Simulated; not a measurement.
## CsCrN: convergence with xc grid

CsCrN:

```
Cs Cr N
1.0
     3.95227    0.00000    0.00000
     0.00000    3.95227    0.00000
     0.00000    0.00000    3.03354
Cs Cr N
1 1 1
Direct
  0.50226 0.49678 0.99588
  0.50153 0.51436 0.49593
  0.00917 0.00215 0.99493
```

The cell was built by a generator and needn't be a form met in nature.

The cell isn't the ideal one: atoms moved at random, drawn with an rms of 0.05 Å.

* Program: an electronic-structure code
* Task: convergence study
* Functional: PBE
* Potentials or basis: NC
* Cutoff: 1279 eV (not typed: the program's choice for these potentials)
* k mesh: 5 × 5 × 6
* Occupations: fermi-dirac, width 0.05 eV
* Spin: collinear spin, ferromagnetic start
* Starting moments: [0.0, 3.0, 0.0] μB

These are the settings of the first run; the series varies xc grid, with any setting tied to it.

Hardware: 2 threads of Arm Neoverse V2 (shared host).

```
xc grid  energy less the tightest run, at zero smearing (meV/atom)  SCF cycles  CPU time (s)  peak memory (GiB)
      1                                                       0.00          28           170               0.62
      2                                                       0.00          30           180               0.64
      3                                                       0.00          30           190                0.7
      4                                                       0.00          30           200                0.8
      5                                                       0.00          30           230               0.97
```

Against the tightest run, the energy stays within 1 meV/atom from 1 on. The tightest run that finished is the yardstick and may itself not be fully converged.

Caveat, for the tightest run too: the starting moments weren't kept. The run has no spin-orbit coupling, so splittings on Cs are missing.
